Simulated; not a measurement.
The calculation used an electronic-structure code, DFT PBE, scalar-relativistic, plane waves, PAW. Cutoff 420 eV, Γ-centred meshes of about 0.25 Å⁻¹ or finer for metals and 0.3 Å⁻¹ for insulators (2π included), Gaussian smearing. No spin polarisation.

This relaxed Si₇Ge cell comes from a structure search over trial cells.

```
Si Ge
1.0
     5.50090    0.00000    0.00000
     0.00000    5.50090    0.00000
     0.00000    0.00000    5.50090
Si Ge
7 1
Cartesian
  0.0000 2.7505 2.7505
  4.1095 4.1095 1.3914
  2.7505 0.0000 2.7505
  2.7505 2.7505 0.0000
  4.1095 1.3914 4.1095
  1.3914 4.1095 4.1095
  1.3914 1.3914 1.3914
  0.0000 0.0000 0.0000
```

Task: Does it survive phonon and random-displacement tests?

Result: As far as tested, yes. The phonons at Γ show no imaginary mode. After random moves of the atoms it relaxes back. Other q points weren't tested. The optical modes at Γ run from 120 to 490 cm⁻¹ without the long-range field that lifts LO modes in polar insulators. Si on a site of symmetry -42m has 4 Si at 2.37 Å; Si on a site of symmetry 3m is surrounded by 3 Si at 2.37 Å and 1 Ge at 2.41 Å; Ge is surrounded by 4 Si at 2.41 Å.

Wall time of the runs, where recorded: PBE cell relaxation (8 atoms), 2.4 min on one thread; PBE phonon run, 10 min on 3 threads. They ran on Intel Xeon at 2.5 GHz (Skylake/Cascade Lake). Each time covers all that its run computed. The hosts were shared, so the times are rough. The program was a development build.
